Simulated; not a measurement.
Single sheet of Te$_{2}$Mo (a trial structure of the 1T type):

```yaml
crystal:
  lattice:
    - [3.44488, 0.00000, 0.00000]
    - [-1.72244, 2.98335, 0.00000]
    - [0.00000, 0.00000, 32.00000]
  periodic: [true, true, false]
  atoms:
    - { symbol: Mo, position: [0.00000, 0.00000, 0.50000] }
    - { symbol: Te, position: [0.33333, 0.66667, 0.55867] }
    - { symbol: Te, position: [0.66667, 0.33333, 0.44133] }
```

These are results of DFT PBE+D3(BJ), scalar-relativistic, plane waves, PAW, not measurements. Plane waves to 420 eV, a k mesh through Γ of 12×12×1 on the computed 6-atom cell and Gaussian smearing (0.10 eV); no spin polarisation. The sheet is isolated along c (Coulomb cut-off).

Two copies are stacked at this cell; shifts count in fractions of a and b, turns are about the origin, and heights relax. Binding counts from two free sheets, negative where bound; one atom of each layer keeps its place in the plane.

Q: What binding, spacing and gap does each stacking have?

A:
```tsv
stacking	binding (meV/Å²)	centre to centre (Å)	between outer atoms (Å)	gap (mesh and path)
Upper layer shifted by (0, 0)	-34.6	7.09	3.34	none (metal or semimetal)
Upper layer shifted by (0.333, 0.667)	-44.7	6.84	3.08	none (metal or semimetal)
Upper layer shifted by (0.667, 0.333)	-25.6	7.63	3.88	none (metal or semimetal)
Upper layer shifted by (0.5, 0)	-31.3	7.31	3.56	none (metal or semimetal)
Upper layer turned by 180 degrees and shifted by (0, 0)	-24.7	7.67	3.91	none (metal or semimetal)
Upper layer turned by 180 degrees and shifted by (0.333, 0.667)	-40.9	6.90	3.15	none (metal or semimetal)
Upper layer turned by 180 degrees and shifted by (0.667, 0.333)	-40.9	6.90	3.15	none (metal or semimetal)
Upper layer turned by 180 degrees and shifted by (0.5, 0)	-36.8	7.07	3.32	none (metal or semimetal)
```

Spin-orbit coupling is left out, which matters for the bands of heavy elements. An atom lies near a switch of its D3 coefficient C6 between reference coordination numbers, so the dispersion energy changes steeply there and can make or shift the minimum.

Wall times, where recorded: PBE+D3(BJ) cell relaxation (3 atoms), 6.4 s; PBE+D3(BJ) relaxation (8 runs, 6 atoms), 29 s to 1.8 min each. They ran on 2 threads of AMD EPYC 9R45 (Zen 5). Launch command: `dft run input.yaml --threads 2 --pin off --max-ram 5120MiB --backend cpu --events-out ev --progress --plain --runs-dir out`. This isn't a like-for-like benchmark. The hosts were shared, so the times are rough. The program was a development build.
